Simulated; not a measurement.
A trial structure of NaBPd was built thus: close-packed layers stacked ABC (P3m1, No. 156) (elements of the layers in order: Na Pd B). Its size is a rough estimate.

```xyz
3
Lattice="3.1947 0.0000 0.0000 -1.5973 2.7667 0.0000 0.0000 0.0000 6.7752" Properties=species:S:1:pos:R:3 pbc="T T T"
Na    0.0000    0.0000    0.0000
B     1.5973    0.9222    4.6251
Pd    0.0000    1.8444    2.8680
```

The calculation used an electronic-structure code, DFT PBE, scalar-relativistic, plane waves, PAW. Cutoff 420 eV, Gaussian smearing, Γ-centred meshes. Cell and atoms relax first on a coarse mesh and then on a finer one. In between, the cell is made exact in the group found at 0.06 Å. In metals the finer mesh still leaves noise of several meV/atom or more. The steps can't lower the symmetry of their start. No spin polarisation in the relaxation; trial moments died out in a coarse test.

A guess keeps its type if space group and coordination stay and the shape of the cell changes little (axis ratios within about 15 %, angles within 6°); the volume may change.

Question: Does it keep its structure type, or change into something else?

Answer: It doesn't keep its type. The symmetry stays P3m1 (No. 156). The volume per atom shrinks by 14.1 %, from 20.0 to 17.2 Å³. The shortest distance goes from 2.55 Å (B–Pd) to 2.05 Å (B–Pd). The ratio c/a of the conventional cell changes by a factor of 0.64. Counting neighbours within 15 % of an atom's shortest distance, the start has B 6, Na 9, Pd 3 and the end B 3, Na 12, Pd 3. In detail, at the end around Na lie 3 B at 3.01 Å, 6 Pd at 3.13–3.14 Å, 3 B at 3.26 Å and 6 Na at 3.53 Å; around B lie 3 Pd at 2.05 Å, 3 Na at 3.01 Å and 3 Na at 3.26 Å; Pd has 3 B at 2.05 Å, 6 Na at 3.13–3.14 Å and 6 Pd at 3.53 Å.

```
Na B Pd
1.0
     3.53204    0.00000    0.00000
    -1.76602    3.05884    0.00000
     0.00000    0.00000    4.76391
Na B Pd
1 1 1
Direct
  0.00000 0.00000 0.02332
  0.66667 0.33333 0.55768
  0.33333 0.66667 0.52496
```

Formation energies are uncorrected and refer to the elements' standard structures at the same level.

Question: At what energy does it end?

Answer: +0.12 eV/atom. A positive value: parting into the elements would lower its energy.

The last run used an 18×18×10 mesh (in the run's order of axes) for its 3-atom cell and Gaussian smearing of 0.10 eV. Symmetry constrained the relaxation, so the result can be a saddle point.

Wall time of the runs with 3 atoms in the input, where recorded: PBE single point (2 runs), 4.5 to 15 s each; PBE cell relaxation (2 runs), 53 s to 8.8 min each. They ran on one thread of Arm Neoverse N1. Launch command: `dft run input.yaml --threads 1 --pin off --max-ram 2560MiB --backend cpu --events-out ev --progress --plain --runs-dir out`. The times give a sense of scale, and aren't a controlled comparison. The hosts were shared, and the program was a development build.
